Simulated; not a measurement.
Single point with r2SCAN, no spin polarisation. Cutoff 500 eV, PAW datasets, 3×3×4 (shifted by 0.5, 0, 0.5 steps) k mesh, fermi-dirac filling (width 0.1 eV).

Computed maps in the lattice plane spanned by a (left to right, 7.51 Å, 23 points from zero) and c (bottom to top, 4.45 Å, 13 points from zero), 90° apart, at height 0.008 along b. The fields are smooth PAW ones with compensation charges, not the true ones near nuclei.

Valence density. Digits on a logarithmic scale: 0 up to 0.03 e/Å³, each further digit a factor of 1.6, 9 from 1.3 e/Å³ up:
```
34589999964433322122333
44469999754333332222334
55556776533344443322345
77654443333456665433456
99764322224578987654579
99964311124689999755689
99964311135799999765699
99864321234699999755679
87654433334679997654567
66555665434566766543455
44568999654455554333344
44579999964444433223344
34589999964443332223343
```

**Question.** The cell is AgTeAs. Which atoms lie within 0.2 Å of this plane, and where (fractions of a and c)?

**Answer.** Ag at (0.25, 0.99), Te at (0.60, 0.45), As at (0.99, 0.49). The whole cell:
```xyz
9
Lattice="7.5146 -0.0085 -0.0004 -3.7647 6.5171 -0.0054 -0.0003 -0.0039 4.4492" Properties=species:S:1:pos:R:3 pbc="T T T"
Ag    1.8345    0.0472    4.4080
Ag    2.9722    4.7317    0.4134
Ag   -0.6555    1.5183    4.4223
Te    0.8149    6.3936    1.9980
Te    1.7402    2.9656    2.0855
Te    5.1224    3.6572    1.9392
As    0.1960    4.9573    4.4334
As    3.9199    1.8771    4.3584
As    3.7558    6.4176    2.1567
```

Origin: a known structure type with other elements, at an estimated volume, so it need not be a known compound. Caveats: many states at the Fermi level without spin polarisation, so a magnetic state may lie lower; the k mesh is coarse if the cell is a metal; atoms or cell far from equilibrium.

Cost: the run behind this (9 atoms in its input) took 3.3 min of wall time on one thread (processor not recorded). The program was a development build.
